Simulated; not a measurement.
# ZrIr: the cost of one run

All numbers below are computed with an electronic-structure code (DFT, PBE, no spin polarisation, plane waves, PAW).

## 1. The structure

It takes space group Pm-3m (No. 221, cubic). Conventional cell: a = 3.289 Å, b = 3.289 Å, c = 3.289 Å, α = 90.00°, β = 90.00°, γ = 90.00°. Zr (site symmetry m-3m) has 8 Ir at 2.85 Å as nearest neighbours. Around Ir (site symmetry m-3m) lie 8 Zr at 2.85 Å.

Its coordinates follow in the input file.

The first density is read from a saved solution for the starting cell.

## 2. Relaxing

Contents of input.yaml:

```yaml
crystal:
  lattice:
    - [3.289193, 0.0, 0.0]
    - [0.0, 3.289193, 0.0]
    - [0.0, 0.0, 3.289193]
  atoms:
    - { symbol: Zr, position: [0.5, 0.5, 0.5] }
    - { symbol: Ir, position: [0.0, 0.0, 0.0] }
  symmetry: { tolerance: 0.0003 }
kpoints:
  mp_grid: { grid: [10, 10, 10], shift: [0, 0, 0] }
magnetization:
  spin_polarized: false
scf:
  occupations: { method: fermi_dirac, width: 0.0245 }
  lower_state_search: "off"
hamiltonian:
  pseudopotentials: { kind: paw }
  xc: pbe
basis:
  ecutwfc: 420
  fft_grid_basis: typed
relax:
  max_steps: 40
  cell: { p_target: 0.0 }
output:
  forces: true
  stress: true
  eigenvalues: true
  bader: true
  populations: true
  elf: true
  write_potential: true
  volumetric_format: npy
  dos:
    e_range: [-12, 8]
    de: 0.05
    projected: { site_lists: { Ir: [Ir], Zr: [Zr] } }
  write_density: true
checkpoint:
  read: saved_state
```

On the command line:

```
$ dft run input.yaml --threads 2 --pin off --max-ram 3584MiB --backend cpu --events-out ev --progress --plain --runs-dir out
```

Q: Estimate wall time and peak memory on 2 threads of Arm Neoverse V1, shared host.

About 11 s, with a peak of 0.36 GiB.
